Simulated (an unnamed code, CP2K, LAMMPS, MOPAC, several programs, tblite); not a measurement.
# Many methods on one cell: ZnCd₃Te₄ (ordering on zincblende)

An ordered 8-atom cell of ZnCd₃Te₄ on the zincblende lattice (I-42m), relaxed with r2SCAN in the unnamed code, was computed with several methods. Space group I-42m (No. 121), tetragonal; a = 6.448 Å, c = 12.873 Å in the conventional setting, 33.45 Å³ an atom. Zn is surrounded by 4 Te at 2.66 Å; Te is surrounded by 1 Zn at 2.66 Å and 3 Cd at 2.83–2.85 Å; Cd is surrounded by 4 Te at 2.83 Å; Cd is surrounded by 4 Te at 2.85 Å. The calculation is spin-unpolarised, and the structure need not be a phase that has been made.

```
Zn Te Cd
1.0
    -3.22412    3.22412    6.43636
     3.22412   -3.22412    6.43636
     3.22412    3.22412   -6.43636
Zn Te Cd
1 4 3
Direct
  0.00000 0.00000 0.00000
  0.35755 0.35755 0.47546
  0.11791 0.64245 0.00000
  0.88209 0.88209 0.52454
  0.64245 0.11791 0.00000
  0.75000 0.25000 0.50000
  0.50000 0.50000 0.00000
  0.25000 0.75000 0.50000
```

Gaps and times are for a single point on this cell; volume and bulk modulus come from each method's own relaxation or energy curve at fixed shape, which is too stiff where a cell has free coordinates or axes. Times are rough, from shared hosts (Arm Neoverse V1), and each method has its own mesh and cell size. A dagger marks a closed or tiny gap in a crystal that DFT finds insulating: a failure of the method or a wrong SCF state. A double dagger marks a value from a curve with shape and coordinates held. PM6 (MOPAC): levels, charges or heat of formation failed a check of plausibility, so no values are given. A star marks a curve whose lowest point is an end point. PM6 (MOPAC), PM7 (MOPAC), GFN1-xTB (tblite), GFN2-xTB (tblite) treat a cluster of cells at its zone centre, which samples few k points: where these miss a band edge, the gap comes out too large for that reason alone. Gaps from k meshes are read at a limited set of points (mesh, symmetry points, PBE's band edges), so each method's own least gap may be somewhat smaller. Force fields have no electrons; where one was fitted to this phase, its volume and modulus reflect the fit. xTB and the PM methods were fitted mostly to molecules, and can miss a solid's gap by electronvolts. Minimal bases can be far off for gaps. d marks a direct gap, i an indirect one (no mark: not told apart), a dash a value that wasn't computed or didn't pass its checks.

```json
{"method": "CdTeZnSeHgS0.sw (LAMMPS)", "kind": "force field", "gap (eV)": "–", "own volume (Å³/atom)": "32.51", "bulk modulus (GPa)": "45‡", "atoms computed": "8", "processor time": "–"}
{"method": "PM7 (MOPAC)", "kind": "semi-empirical", "gap (eV)": "6.20", "own volume (Å³/atom)": "29.72*‡", "bulk modulus (GPa)": "–", "atoms computed": "64", "processor time": "–"}
{"method": "PM6 (MOPAC)", "kind": "semi-empirical", "gap (eV)": "–", "own volume (Å³/atom)": "–", "bulk modulus (GPa)": "–", "atoms computed": "64", "processor time": "–"}
{"method": "GFN1-xTB (tblite)", "kind": "tight binding", "gap (eV)": "0.04†", "own volume (Å³/atom)": "–", "bulk modulus (GPa)": "–", "atoms computed": "64", "processor time": "–"}
{"method": "GFN2-xTB (tblite)", "kind": "tight binding", "gap (eV)": "2.41", "own volume (Å³/atom)": "35.41‡", "bulk modulus (GPa)": "35‡", "atoms computed": "64", "processor time": "–"}
{"method": "light PBE (260 eV, its own mesh)", "kind": "light plane-wave", "gap (eV)": "0.74 d", "own volume (Å³/atom)": "–", "bulk modulus (GPa)": "–", "atoms computed": "8", "processor time": "8.9 s"}
{"method": "PBE/SZV (CP2K)", "kind": "small basis", "gap (eV)": "1.17 d", "own volume (Å³/atom)": "35.97‡", "bulk modulus (GPa)": "38‡", "atoms computed": "8", "processor time": "–"}
{"method": "PBE/DZVP (CP2K)", "kind": "small basis", "gap (eV)": "0.84 d", "own volume (Å³/atom)": "34.91‡", "bulk modulus (GPa)": "37‡", "atoms computed": "8", "processor time": "–"}
{"method": "PBE", "kind": "semilocal", "gap (eV)": "0.76 d", "own volume (Å³/atom)": "34.43", "bulk modulus (GPa)": "37‡", "atoms computed": "8", "processor time": "89 s"}
{"method": "r2SCAN", "kind": "semilocal", "gap (eV)": "1.27 d", "own volume (Å³/atom)": "33.45", "bulk modulus (GPa)": "42‡", "atoms computed": "8", "processor time": "2.8 min"}
```

Against r2SCAN (1.27 eV) and with closed or daggered gaps left aside, the nearest gap at the points sampled is that of PBE/SZV (CP2K) (-0.10 eV) and the farthest that of PM7 (MOPAC) (+4.93 eV). r2SCAN is only a yardstick of convenience: semilocal gaps usually lie below measured ones, which GLLB-SC and hybrids aim to mend.

Volumes against r2SCAN's: CdTeZnSeHgS0.sw (LAMMPS) -2.8 %, PBE +2.9 %.

Runs without a result: GLLB-SC (GPAW) (single point, out of time).

Spin-orbit coupling is left out, which matters wherever the heavy atoms make up the band edges.
